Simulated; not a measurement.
**Ti4Ga: competing structures**

Level of theory: DFT PBE, scalar-relativistic, plane waves, PAW. All cells share a 420 eV cutoff and Γ-centred k meshes spaced at most about 0.3 Å⁻¹ (about 0.25 or finer for metals, 2π included). Spin is collinear in cells that carry moments; the others ran without spin or lost their moments.

Energies over the elements count from the elements' standard structures at the same level, with no fitted energy shifts.

These are static total energies at zero pressure. Larger cells and other orderings weren't all tried, so the list isn't exhaustive. The magnetic state reached may not be the lowest.

Invented guesses were relaxed alike, and ends that match in structure, energy and magnetic state were merged. ΔE counts from the first row. Coordination counts all near atoms (those within 1.25 times the shortest distance at each site; a plus sign parts nearer from farther groups; a slash parts the counts of unlike sites). The ends were matched against large subsets of the Crystallography Open Database and the Materials Project, so a missing match doesn't prove that a structure is unreported.

| # | reached from | type and space group | atoms | Å³/atom | coordination | ΔE (meV/atom) | gap on mesh (eV) | moments | in databases |
| --- | --- | --- | --- | --- | --- | --- | --- | --- | --- |
| 1 | FeCl4 type (Cmmm) | Cmmm (No. 65) | 5 | 18.7 | Ti 1+6/3+6, Ga 6+2 | 0 | 0.00 | none | no match |
| 2 | random cell | Im-3m (No. 229) | 5 | 20.4 | Ti 2+6, Ga 8 | 430 | 0.00 | parallel, 0.6 μB | no match |
| 3 | random cell | P6/mmm (No. 191) | 5 | 24.3 | Ti 6/8, Ga 2 | 763 | 0.00 | none | no match |

The lowest: Space group Cmmm (No. 65), orthorhombic, a = 6.672 Å, b = 9.270 Å, c = 3.020 Å. Ti on a site of symmetry m2m has 1 Ga at 2.59 Å, 6 Ti at 2.85–3.02 Å and 2 Ti at 3.38 Å; around Ti on a site of symmetry 2mm lie 2 Ga at 2.54 Å, 1 Ti at 2.58 Å, 4 Ti at 2.85 Å and 2 Ti at 3.02 Å; Ga has 6 Ti at 2.54–2.59 Å and 2 Ga at 3.02 Å. Its energy over the elements is +0.17 eV/atom. It can't be a ground state, since the elements alone are lower. An observed structure of this formula, if there is one, may be missing.

```
CELL_PARAMETERS angstrom
3.33606 -4.63504 0.00000
3.33606 4.63504 0.00000
0.00000 0.00000 3.01982
ATOMIC_POSITIONS crystal
Ti 0.77896 0.22104 0.50000
Ti 0.19308 0.19308 0.00000
Ti 0.80692 0.80692 0.00000
Ti 0.22104 0.77896 0.50000
Ga 0.50000 0.50000 0.50000
```

The second: Space group Im-3m (No. 229), cubic, a = 5.882 Å. Ti is surrounded by 2 Ga at 2.55 Å and 6 Ti at 2.94 Å; around Ga lie 8 Ti at 2.55 Å. Counting all near atoms, the first has Ti 1+6/3+6, Ga 6+2 and the second has Ti 2+6, Ga 8. Cells relaxed within their symmetry can be saddle points. Some types were kept out of the candidates beforehand, so the set may lack a known form.
